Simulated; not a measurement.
## Property card for Ge

All numbers below come from an electronic-structure code, DFT PBE, scalar-relativistic, plane waves, PAW.

Cutoff 420 eV; k points 12×12×8 on the computed 4-atom cell (Γ-centred); Gaussian smearing, width 0.10 eV; no spin polarisation.

The structure is relaxed at this level of theory with its symmetry kept, and needn't be the ground state of this composition.

```cif
data_structure
_symmetry_space_group_name_H-M 'P4_2/mmc'
_symmetry_Int_Tables_number 131
_cell_length_a 3.7361
_cell_length_b 3.7361
_cell_length_c 6.9802
_cell_angle_alpha 90.000
_cell_angle_beta 90.000
_cell_angle_gamma 90.000
_cell_volume 97.43
loop_
_atom_site_label
_atom_site_type_symbol
_atom_site_symmetry_multiplicity
_atom_site_Wyckoff_symbol
_atom_site_fract_x
_atom_site_fract_y
_atom_site_fract_z
_atom_site_occupancy
Ge1 Ge 2 d 0.50000 0.00000 0.00000 1
Ge2 Ge 2 e 0.00000 0.00000 0.25000 1
```

Q: Energy over the standard state (uncorrected)?

A: +0.452 eV/atom.

Q: Kohn–Sham band gap?

A: none (metal).

Q: Density of states at the Fermi level?

A: 1.8 states/eV per cell.

Q: Orbital (Löwdin) character within 0.5 eV of the Fermi level?

A: Ge 4p 87 %, Ge 4s 11 %.

Q: Bader charge by site (e)?

A: Ge (2 in the cell) -0.12, Ge (2 in the cell) 0.12.

Another cell of Ge relaxed alike, in Cmcm, lies 0.37 eV/atom lower, so this cell isn't the stable form at this level.

The cell was found from a structure generator's guess, not taken from experiment. Löwdin shares on free-atom orbitals overweight diffuse shells.

Wall time of the runs, where recorded: PBE single point (4 atoms), 1.7 min; PBE cell relaxation (2 runs, 4 to 6 atoms), 92 s to 2.5 min each. They ran on one thread of Arm Neoverse V1. Launch command: `dft run input.yaml --threads 1 --pin off --max-ram 2560MiB --backend cpu --events-out ev --progress --plain --runs-dir out`. This isn't a like-for-like benchmark. The hosts were shared, and the program was a development build.
